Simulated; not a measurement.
Two states of LaTiO₃

```xyz
10
Lattice="0.0000 4.0322 4.0322 4.0322 0.0000 4.0322 4.0322 4.0322 0.0000" Properties=species:S:1:pos:R:3 pbc="T T T"
Ti    0.0000    0.0000    0.0000
Ti    4.0322    4.0322    4.0322
O     2.0161    4.0322    4.0322
O     6.0483    4.0322    4.0322
O     4.0322    2.0161    4.0322
O     4.0322    6.0483    4.0322
O     4.0322    4.0322    2.0161
O     4.0322    4.0322    6.0483
La    2.0161    2.0161    2.0161
La    6.0483    6.0483    6.0483
```

The numbers come from plane-wave PAW DFT: PBE, with U_eff = 4.48 eV on Ti d (all-electron-ortho-atomic projectors), 420 eV, 5×5×5 Γ-centred k points, fermi-dirac occupations (width 0.1 eV). Nothing was relaxed.

State A: Ti1 up, Ti2 up (collinear spin). State B: Ti1 up, Ti2 down (collinear spin).

**Question.** Compare the two self-consistent states.

**Answer.** State A is lower by 1.0 meV an atom at zero smearing.

```
state  free energy (meV/atom)  largest moment in a small sphere (μB)  net moment (μB/cell)  gap on mesh (eV)  pressure (GPa)  largest force (eV/Å)
    A                     0.0                                   0.67                  2.00              0.71            -2.5                  0.56
    B                     1.1                                   0.66                  0.00              0.80            -2.5                  0.47
```

Origin: a known structure type with other elements, at an estimated volume, so it need not be a known compound. Caveats: the magnetisation is less converged than the charge; the state breaks the symmetry of the cell; an odd or shifted mesh can miss the band edges, so this level's true gap may be smaller.

Time and hardware: of two timed runs behind this (inputs of 10 atoms), the shorter needed 1.7 min of wall time and the longer 5.4 min, on 2 threads (processor not recorded). The program was a development build.
